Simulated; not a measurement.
## Ga2O3: relaxed-ion elastic tensor

These are results of DFT PBE, scalar-relativistic, plane waves, PAW, not measurements. Cutoff 420 eV, 10×8×8 k-points (Γ-centred), fixed occupations. No spin polarisation.

Equilibrium structure at this level:
```yaml
crystal:
  lattice:
    - [3.09323, 0.00000, 0.00000]
    - [0.00000, 1.98519, 4.80226]
    - [0.00000, -1.98519, 4.80226]
  atoms:
    - { symbol: Ga, position: [0.00000, 0.10102, 0.10102] }
    - { symbol: Ga, position: [0.50000, 0.78176, 0.78176] }
    - { symbol: O, position: [0.00000, 0.66122, 0.66122] }
    - { symbol: O, position: [0.50000, 0.97389, 0.97389] }
    - { symbol: O, position: [0.50000, 0.24221, 0.24221] }
```

It was reached by relaxing an invented guess, and it needn't be the stable form of this composition.

**Question.** Give the relaxed-ion elastic constants (GPa, Voigt order xx yy zz yz xz xy, on the Cartesian axes of the cell above).

**Answer.**
```
272.0  85.1  61.2   0.0   0.0   0.0
 85.2 190.2  88.8   0.0   0.0   0.0
 61.3  88.7 273.7   0.0   0.0   0.0
  0.0   0.0   0.0  53.1   0.0   0.0
  0.0   0.0   0.0   0.0  33.6   0.0
  0.0   0.0   0.0   0.0   0.0 102.3
```

**Question.** Is the crystal stable against homogeneous strain?

**Answer.** Yes: the least eigenvalue of the tensor is 33.6 GPa.

**Question.** And the moduli of a polycrystal (Hill averages)?

**Answer.** B = 133 GPa, G = 65 GPa, E = 168 GPa, ν = 0.29.

Time and hardware: the PBE elastic-constant run behind this (5 atoms in its input) needed 21 min (wall time) on one thread of Intel Xeon 6975P-C (Granite Rapids), with a peak memory of 0.76 GiB. The command was `dft run input.yaml --threads 1 --pin off --max-ram 2560MiB --backend cpu --events-out ev --progress --plain --runs-dir out`. The host was shared, so the time is rough. The program was a development build.
